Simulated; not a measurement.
# SiRu: one cell under several functionals

Aim: hold the geometry of SiRu and change the functional (LDA, PBEsol, r²SCAN), with LAPW and PAW, to see how pressure and electronic structure move.

Method: DFT, scalar-relativistic, functionals as named in each step.

1 further run of the same task is left out (set aside as unsound or not needed).

**1. The structure to begin with**

Symmetry: F-43m, No. 216, cubic system. Conventional cell: a = 5.315 Å, b = 5.315 Å, c = 5.315 Å, α = 90.00°, β = 90.00°, γ = 90.00°. Around Ru (site symmetry -43m) lie 4 Si at 2.30 Å. Si (site symmetry -43m) is surrounded by 4 Ru at 2.30 Å.

As a file:

```cif
data_structure
_symmetry_space_group_name_H-M 'P 1'
_symmetry_Int_Tables_number 1
_cell_length_a 3.7581
_cell_length_b 3.7581
_cell_length_c 3.7581
_cell_angle_alpha 60.000
_cell_angle_beta 60.000
_cell_angle_gamma 60.000
_cell_volume 37.53
loop_
_atom_site_label
_atom_site_type_symbol
_atom_site_fract_x
_atom_site_fract_y
_atom_site_fract_z
_atom_site_occupancy
Ru1 Ru 0.00000 0.00000 0.00000 1
Si1 Si 0.25000 0.25000 0.25000 1
```

Atoms are numbered in the order of the input: Ru1, Si2.

**2. LDA, LAPW**

input.yaml reads:

```yaml
crystal:
  lattice:
    - [0.0, 2.6574102398, 2.6574102398]
    - [2.6574102398, 0.0, 2.6574102398]
    - [2.6574102398, 2.6574102398, 0.0]
  atoms:
    - { symbol: Ru, position: [0.0, 0.0, 0.0] }
    - { symbol: Si, position: [0.25, 0.25, 0.25] }
kpoints:
  mp_grid: { grid: [11, 11, 11] }
  band_path:
    path:
      - [0.0, 0.0, 0.0]
      - [-0.5, -0.5, 0.0]
      - [-0.375, -0.375, 0.25]
      - [-0.375, 0.0, 0.375]
      - [0.0, 0.0, 0.0]
      - [0.0, 0.0, 0.5]
      - [-0.5, -0.25, 0.25]
      - [-0.5, -0.5, 0.0]
    npoints: 5
scf:
  occupations: { method: fermi_dirac, width: 0.08 }
hamiltonian:
  xc: lda
  pseudopotentials: { kind: all_electron, lapw: { basis_error: 0.001 } }
output:
  forces: true
  stress: true
  eigenvalues: true
```

Standard output, shortened:

```text
LAPW: plane waves up to 9.065 Å⁻¹, error target 1.0e-3 eV per atom; small_component_spin mean_spin; Si in spheres of 1.043 Å, 12 of its electrons in bands, Dirac shells []; Ru in spheres of 1.258 Å, 32 of its electrons in bands, Dirac shells []
[...]
Pseudopotentials: kind: all_electron
Pseudopotential: Ru, LAPW, valence charge 32, Koelling and Harmon's equation, gaussian nucleus
Pseudopotential: Si, LAPW, valence charge 12, Koelling and Harmon's equation, gaussian nucleus
Functional definition: SPW92
[...]
Crystal: 2 atoms, lattice volume = 37.532 Å³
Basis set: ecut = 313.08043322194675 eV, 459 PW (Γ), exchange–correlation at level 2
Bands: 27, of which v1, the nominal top of the filled ones, is band 22 counted from 1 (21 counted from 0)
Symmetry: 24 space group operations
Space group: F-43m (ITA 216), of the structure as read, at distance tolerance 3.3e-5 Å
k-points: 56 of 1331 (time reversal used)
[...]
SCF iter   1: F=—  HF=-131039.732200 eV  |F-HF|=—  |Δ(HF+E_count)|=         —  Δρ=4.61e-2  dr2=8.45e-1  ethr=1.91e-3  ⟨swp⟩=2.1  Hψ=9423  notcnv=0
[...]
the basis was enlarged: its passes take 314.0 KiB over the memory plan, 1 of 1 planned eigensolver slots
[...]
SCF iter   6: F=-131039.333657 eV  HF=-131039.333657 eV  |F-HF|=3.51e-9  |Δ(HF+E_count)|=   2.39e-6  Δρ=1.87e-5  dr2=7.57e-8  ethr=3.58e-8  ⟨swp⟩=2.0  Hψ=4276  notcnv=0
[...]
NSCF: frozen V_eff on 36 k-points
SCF converged after 6 iterations
Free energy (F): -131039.333657 eV
[...]
E sigma→0 (E₀):  -131039.329865 eV
Entropy (-TS):   -0.007583 eV (-3.791 meV/atom)
Fermi energy:    11.656961 eV
[...]
--- Forces (eV/Å), atoms counted from 1 ---
  atom   1  Ru     0.00000000    -0.00000000    -0.00000000
  atom   2  Si    -0.00000000     0.00000000     0.00000000
[...]
--- Stress (GPa, compression-positive) ---
       -6.777831       0.000000       0.000000
        0.000000      -6.777831      -0.000000
        0.000000      -0.000000      -6.777831
  P = ⅓ Tr σ = -6.7778 GPa (-67.778 kbar)
--- Band table (eV; the first three rows and the last of 56) ---
[...]
```

It took 25 s on 1 thread, shared host.

This run gives: pressure -6.78 GPa; gap 0.26 eV, indirect from W to L–W.

**3. LDA, PAW**

Edit input.yaml of step 2 so:

```diff
@@ -25,3 +25,3 @@
   xc: lda
-  pseudopotentials: { kind: all_electron, lapw: { basis_error: 0.001 } }
+  pseudopotentials: { kind: paw }
 output:
@@ -30 +30,2 @@
   eigenvalues: true
+  efg: { contact_densities: true }
```

Standard output, shortened:

```text
Ru: output.efg is read without spin–orbit coupling, which moves field gradients at and beside such atoms by some per cent and up to a factor of two; PAW files take it under magnetization.noncollinear and magnetization.spin_orbit
[...]
Pseudopotentials: kind: paw
Pseudopotential: Ru, paw, valence charge 16, recommended cutoff 420 eV (normal)
Pseudopotential: Si, paw, valence charge 4, recommended cutoff 420 eV (normal)
[... 1 set-up line as earlier in the session ...]
[...]
Crystal: 2 atoms, lattice volume = 37.532 Å³
Basis set: ecut = 420 eV, 725 PW (Γ)
Bands: 14, of which v1, the nominal top of the filled ones, is band 10 counted from 1 (9 counted from 0)
[... 2 set-up lines as earlier in the session ...]
k-points: 56 of 1331 (time reversal used)
[...]
--- Forces (eV/Å), atoms counted from 1 ---
  atom   1  Ru     0.00000000    -0.00000000     0.00000000
  atom   2  Si     0.00000000     0.00000000    -0.00000000
[...]
--- Stress (GPa, compression-positive) ---
       -6.813699      -0.000000       0.000000
       -0.000000      -6.813699      -0.000000
        0.000000      -0.000000      -6.813699
  P = ⅓ Tr σ = -6.8137 GPa (-68.137 kbar)
--- PAW observables at the nuclei: V_zz in 10²¹ V/m², potentials from the cell's mean, atoms counted from 1 ---
  atom   1  Ru V_zz =    +0.000000   η = 0.0000   by run symmetry: forbidden
            electrostatic potential = -6793.036310 V   contact ρ = 716465.985519 e/Å³
  atom   2  Si V_zz =    +0.000000   η = 0.0000   by run symmetry: forbidden
            electrostatic potential = -1363.938280 V   contact ρ = 12695.813248 e/Å³
--- Band table (eV; the first three rows and the last of 56) ---
  k-point 0: bands = ["-61.2073", "-31.3308", "-31.3308", "-31.3308", "1.1383", "7.2290", "7.2290", "7.2290", "9.3002", "9.3002", "17.3756", "17.8023", "17.8023", "17.8023"]
[...]
```

Run time: 5.1 s. Hardware: 1 thread, shared host.

Result: pressure -6.81 GPa; gap 0.26 eV, indirect from W to L–W.

**4. PBEsol, LAPW**

Edit input.yaml of step 3 so:

```diff
@@ -24,4 +24,4 @@
 hamiltonian:
-  xc: lda
-  pseudopotentials: { kind: paw }
+  xc: pbesol
+  pseudopotentials: { kind: all_electron, lapw: { basis_error: 0.001 } }
 output:
@@ -30,2 +30 @@
   eigenvalues: true
-  efg: { contact_densities: true }
```

Standard output, shortened:

```text
LAPW: plane waves up to 9.065 Å⁻¹, error target 1.0e-3 eV per atom; small_component_spin mean_spin; Si in spheres of 1.042 Å, 12 of its electrons in bands, Dirac shells []; Ru in spheres of 1.259 Å, 32 of its electrons in bands, Dirac shells []
[...]
[... 3 set-up lines as earlier in the session ...]
Functional definition: PBEsol
[...]
Crystal: 2 atoms, lattice volume = 37.532 Å³
Basis set: ecut = 313.0916316122346 eV, 459 PW (Γ), exchange–correlation at level 2
Bands: 27, of which v1, the nominal top of the filled ones, is band 22 counted from 1 (21 counted from 0)
[... 2 set-up lines as earlier in the session ...]
[...]
the search or the solves at the SCF's close seem to have found levels that the self-consistency loop had missed (the run counts 1). By its estimate they hold under 1e-12 electrons; where the run keeps them, the occupations were computed again with them
NSCF: frozen V_eff on 36 k-points
SCF converged after 7 iterations
Free energy (F): -131110.231119 eV
[...]
E sigma→0 (E₀):  -131110.227597 eV
Entropy (-TS):   -0.007043 eV (-3.522 meV/atom)
Fermi energy:    11.807512 eV
[...]
--- Forces (eV/Å), atoms counted from 1 ---
  atom   1  Ru     0.00000000    -0.00000000     0.00000000
  atom   2  Si    -0.00000000     0.00000000    -0.00000000
[...]
--- Stress (GPa, compression-positive) ---
       -4.039871      -0.000000       0.000000
       -0.000000      -4.039871      -0.000000
        0.000000      -0.000000      -4.039871
  P = ⅓ Tr σ = -4.0399 GPa (-40.399 kbar)
--- Band table (eV; the first three rows and the last of 56) ---
[...]
```

Wall time 27 s (1 thread, shared host).

Read from it: pressure -4.04 GPa; gap 0.30 eV, indirect from W to L–W.

**5. PBEsol, PAW**

Edit input.yaml of step 4 so:

```diff
@@ -25,3 +25,3 @@
   xc: pbesol
-  pseudopotentials: { kind: all_electron, lapw: { basis_error: 0.001 } }
+  pseudopotentials: { kind: paw }
 output:
@@ -30 +30,2 @@
   eigenvalues: true
+  efg: { contact_densities: true }
```

Standard output, shortened:

```text
Ru: output.efg is read without spin–orbit coupling, which moves field gradients at and beside such atoms by some per cent and up to a factor of two; PAW files take it under magnetization.noncollinear and magnetization.spin_orbit
[...]
[... 4 set-up lines as earlier in the session ...]
[...]
Crystal: 2 atoms, lattice volume = 37.532 Å³
Basis set: ecut = 420 eV, 725 PW (Γ), exchange–correlation on 54×54×54 points (8 copies of the dense FFT grid, shifted against one another)
Bands: 14, of which v1, the nominal top of the filled ones, is band 10 counted from 1 (9 counted from 0)
[... 2 set-up lines as earlier in the session ...]
[...]
--- Forces (eV/Å), atoms counted from 1 ---
  atom   1  Ru     0.00000000    -0.00000000     0.00000000
  atom   2  Si     0.00000000    -0.00000000    -0.00000000
[...]
--- Stress (GPa, compression-positive) ---
       -4.037131      -0.000000       0.000000
        0.000000      -4.037131      -0.000000
        0.000000      -0.000000      -4.037131
  P = ⅓ Tr σ = -4.0371 GPa (-40.371 kbar)
--- PAW observables at the nuclei: V_zz in 10²¹ V/m², potentials from the cell's mean, atoms counted from 1 ---
  atom   1  Ru V_zz =    +0.000000   η = 0.0000   by run symmetry: forbidden
            electrostatic potential = -6792.877919 V   contact ρ = 718359.366724 e/Å³
  atom   2  Si V_zz =    +0.000000   η = 0.0000   by run symmetry: forbidden
            electrostatic potential = -1363.638379 V   contact ρ = 12765.303089 e/Å³
--- Band table (eV; the first three rows and the last of 56) ---
  k-point 0: bands = ["-61.1163", "-31.2116", "-31.2116", "-31.2116", "1.2801", "7.3798", "7.3798", "7.3798", "9.4445", "9.4445", "17.5676", "17.9565", "17.9565", "17.9565"]
[...]
```

It took 5.2 s on 1 thread, shared host.

In short: pressure -4.04 GPa; gap 0.30 eV, indirect from W to L–W.

**6. r²SCAN, LAPW**

Edit input.yaml of step 5 so:

```diff
@@ -24,4 +24,4 @@
 hamiltonian:
-  xc: pbesol
-  pseudopotentials: { kind: paw }
+  xc: r2scan
+  pseudopotentials: { kind: all_electron, lapw: { basis_error: 0.001 } }
 output:
@@ -30,2 +30 @@
   eigenvalues: true
-  efg: { contact_densities: true }
```

Standard output, shortened:

```text
LAPW: plane waves up to 9.065 Å⁻¹, error target 1.0e-3 eV per atom; small_component_spin mean_spin; Si in spheres of 1.042 Å, 12 of its electrons in bands, Dirac shells []; Ru in spheres of 1.260 Å, 32 of its electrons in bands, Dirac shells []
[...]
[... 3 set-up lines as earlier in the session ...]
Functional definition: r2SCAN
[...]
Crystal: 2 atoms, lattice volume = 37.532 Å³
Basis set: ecut = 313.07354894041777 eV, 459 PW (Γ), exchange–correlation at level 3
Bands: 27, of which v1, the nominal top of the filled ones, is band 22 counted from 1 (21 counted from 0)
[... 2 set-up lines as earlier in the session ...]
[...]
the basis was enlarged: its passes take 1.7 MiB over the memory plan, 1 of 1 planned eigensolver slots
[...]
SCF iter   8: F=-131208.088351 eV  HF=-131208.088351 eV  |F-HF|=3.78e-10  |Δ(HF+E_count)|=   1.57e-7  Δρ=2.35e-6  dr2=1.14e-9  dr2_τ=2.25e-9  ethr=3.04e-10  ⟨swp⟩=3.0  Hψ=4583  notcnv=0
[...]
NSCF: frozen V_eff on 36 k-points
SCF converged after 8 iterations
Free energy (F): -131208.088351 eV
[...]
E sigma→0 (E₀):  -131208.086474 eV
Entropy (-TS):   -0.003754 eV (-1.877 meV/atom)
Fermi energy:    11.837552 eV
[...]
--- Forces (eV/Å), atoms counted from 1 ---
  atom   1  Ru     0.00000000    -0.00000000     0.00000000
  atom   2  Si    -0.00000000     0.00000000     0.00000000
[...]
--- Stress (GPa, compression-positive) ---
       -2.338829      -0.000000       0.000000
       -0.000000      -2.338829      -0.000000
        0.000000      -0.000000      -2.338829
  P = ⅓ Tr σ = -2.3388 GPa (-23.388 kbar)
--- Band table (eV; the first three rows and the last of 56) ---
[...]
```

It took 36 s on 1 thread, shared host.

Read from it: pressure -2.34 GPa; gap 0.35 eV, indirect from W to L–W.

**7. r²SCAN, PAW**

Edit input.yaml of step 6 so:

```diff
@@ -25,3 +25,3 @@
   xc: r2scan
-  pseudopotentials: { kind: all_electron, lapw: { basis_error: 0.001 } }
+  pseudopotentials: { kind: paw }
 output:
@@ -30 +30,2 @@
   eigenvalues: true
+  efg: { contact_densities: true }
```

Standard output, shortened:

```text
Ru: output.efg is read without spin–orbit coupling, which moves field gradients at and beside such atoms by some per cent and up to a factor of two; PAW files take it under magnetization.noncollinear and magnetization.spin_orbit
[...]
[... 1 set-up line as earlier in the session ...]
Pseudopotential: Ru, paw, valence charge 16, recommended cutoff 500 eV (meta_gga)
Pseudopotential: Si, paw, valence charge 4, recommended cutoff 500 eV (meta_gga)
[... 1 set-up line as earlier in the session ...]
[...]
Crystal: 2 atoms, lattice volume = 37.532 Å³
Basis set: ecut = 500 eV, 941 PW (Γ), exchange–correlation on 120×120×120 points (64 copies of the dense FFT grid, shifted against one another)
Bands: 14, of which v1, the nominal top of the filled ones, is band 10 counted from 1 (9 counted from 0)
[... 2 set-up lines as earlier in the session ...]
[...]
--- Forces (eV/Å), atoms counted from 1 ---
  atom   1  Ru     0.00000000    -0.00000000     0.00000000
  atom   2  Si     0.00000000    -0.00000000     0.00000000
[...]
--- Stress (GPa, compression-positive) ---
       -2.326861      -0.000000       0.000000
       -0.000000      -2.326861      -0.000000
        0.000000      -0.000000      -2.326861
  P = ⅓ Tr σ = -2.3269 GPa (-23.269 kbar)
--- PAW observables at the nuclei: V_zz in 10²¹ V/m², potentials from the cell's mean, atoms counted from 1 ---
  atom   1  Ru V_zz =    -0.000000   η = 0.0000   by run symmetry: forbidden
            electrostatic potential = -6792.673803 V   contact ρ = 718976.349877 e/Å³
  atom   2  Si V_zz =    -0.000000   η = 0.0000   by run symmetry: forbidden
            electrostatic potential = -1363.270292 V   contact ρ = 12792.780806 e/Å³
--- Band table (eV; the first three rows and the last of 56) ---
  k-point 0: bands = ["-63.2693", "-32.5773", "-32.5773", "-32.5773", "0.9067", "7.2369", "7.2369", "7.2369", "9.3668", "9.3668", "18.3816", "18.3816", "18.3816", "18.4406"]
[...]
```

Wall time 10 s (1 thread, shared host).

In short: pressure -2.33 GPa; gap 0.35 eV, indirect from W to L–W.

**8. Comparison**

```
         run  pressure (GPa)  gap (eV)  SCF cycles, all passes   time
   LDA, LAPW           -6.78      0.26                       6   25 s
    LDA, PAW           -6.81      0.26                       6  5.1 s
PBEsol, LAPW           -4.04      0.30                       7   27 s
 PBEsol, PAW           -4.04      0.30                       6  5.2 s
r²SCAN, LAPW           -2.34      0.35                       8   36 s
 r²SCAN, PAW           -2.33      0.35                       7   10 s
```

Highest filled and lowest empty level at the labelled points (eV from each run's valence-band top):

```
point  LDA top  LDA bottom  PBEsol top  PBEsol bottom  r²SCAN top  r²SCAN bottom
    Γ    -0.77        7.30       -0.76           7.36       -0.89           8.13
    X    -0.03        0.94       -0.02           0.98       -0.10           1.01
    U    -0.53        0.68       -0.51           0.70       -0.58           0.77
    K    -0.53        0.68       -0.51           0.70       -0.58           0.77
    Γ    -0.77        7.30       -0.76           7.36       -0.89           8.13
    L    -0.42        0.27       -0.41           0.31       -0.49           0.36
    W     0.00        0.41        0.00           0.44        0.00           0.41
    X    -0.03        0.94       -0.02           0.98       -0.10           1.01
```

**9. Outcome**

| quantity | value |
| --- | --- |
| pressure, LDA (LAPW) | -6.78 GPa |
| pressure, PBEsol (LAPW) | -4.04 GPa |
| pressure, r²SCAN (LAPW) | -2.34 GPa |
| gap, LDA | 0.26 eV |
| gap, PBEsol | 0.30 eV |
| gap, r²SCAN | 0.35 eV |

LAPW pressures run LDA (-6.8 GPa) < PBEsol (-4.0 GPa) < r²SCAN (-2.3 GPa); a lower pressure means a smaller equilibrium volume. Gaps: LDA 0.26, PBEsol 0.30, r²SCAN 0.35 eV. These are Kohn-Sham gaps. Over the pairs set side by side here (LDA, PBEsol, r²SCAN), PAW stays within 0.04 GPa of LAPW.
